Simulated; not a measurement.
A relaxed cell of Sc2Al is given with its symmetry left out. The cell was found from a structure generator's guess, not taken from experiment.

These are results of DFT PBE, scalar-relativistic, plane waves, PAW, not measurements. Cutoff 420 eV, Γ-centred mesh, Gaussian smearing, collinear spin.

```yaml
crystal:
  lattice:
    - [5.65048, 0.00000, 0.00000]
    - [-2.82524, 4.89346, 0.00000]
    - [0.00000, 0.00000, 4.75558]
  atoms:
    - { symbol: Sc, position: [0.00000, 0.00000, 0.00000] }
    - { symbol: Sc, position: [0.37416, 0.00000, 0.50000] }
    - { symbol: Sc, position: [0.00000, 0.37416, 0.50000] }
    - { symbol: Sc, position: [0.62584, 0.62584, 0.50000] }
    - { symbol: Al, position: [0.66667, 0.33333, 0.00000] }
    - { symbol: Al, position: [0.33333, 0.66667, 0.00000] }
```

Energies over the elements count from the elements' standard structures at the same level, with no fitted energy shifts.

Q: Find its symmetry and describe it.

A: P-62m (No. 189), with Sc and Al ordered on hcp sites. Conventional cell: a = 5.650 Å, c = 4.756 Å. Sc on a site of symmetry -62m is surrounded by 6 Sc at 3.18 Å and 6 Al at 3.26 Å; Sc on a site of symmetry m2m has 4 Al at 2.97 Å, 6 Sc at 3.08–3.18 Å and 2 Sc at 3.66 Å; around Al lie 6 Sc at 2.97 Å, 3 Sc at 3.26 Å and 3 Al at 3.26 Å.

Q: How far does it lie from the elements in energy?

A: −0.18 eV/atom.

Q: Is it a metal?

A: Yes, bands cross the Fermi level on the 12×12×8 mesh.

Q: Which magnetic moments does it keep?

A: 0.34 μB per atom net, the space between the atoms included; by site: Sc 0.3 (×4) μB.

The last run used collinear spin, a 12×12×8 mesh (in the run's order of axes) for its 6-atom cell and Gaussian smearing of 0.10 eV. The magnetic state reached may not be the lowest. A structure relaxed within its symmetry needn't be a true minimum. Another cell of Sc2Al relaxed alike but without spin, in I4/mmm, lies 131 meV/atom lower, so this cell isn't the stable form at this level.

Wall-clock times, where recorded: PBE single point (2 runs, 6 atoms), 4.1 to 19 s each; PBE cell relaxation (3 runs, 3 to 6 atoms), 27 s to 4.9 min each. They ran on one thread of Intel Xeon Platinum 8488C (Sapphire Rapids). Launch command: `dft run input.yaml --threads 1 --pin off --max-ram 2560MiB --backend cpu --events-out ev --progress --plain --runs-dir out`. Each time covers all that its run computed. The hosts were shared, so the times are rough. The program was a development build.
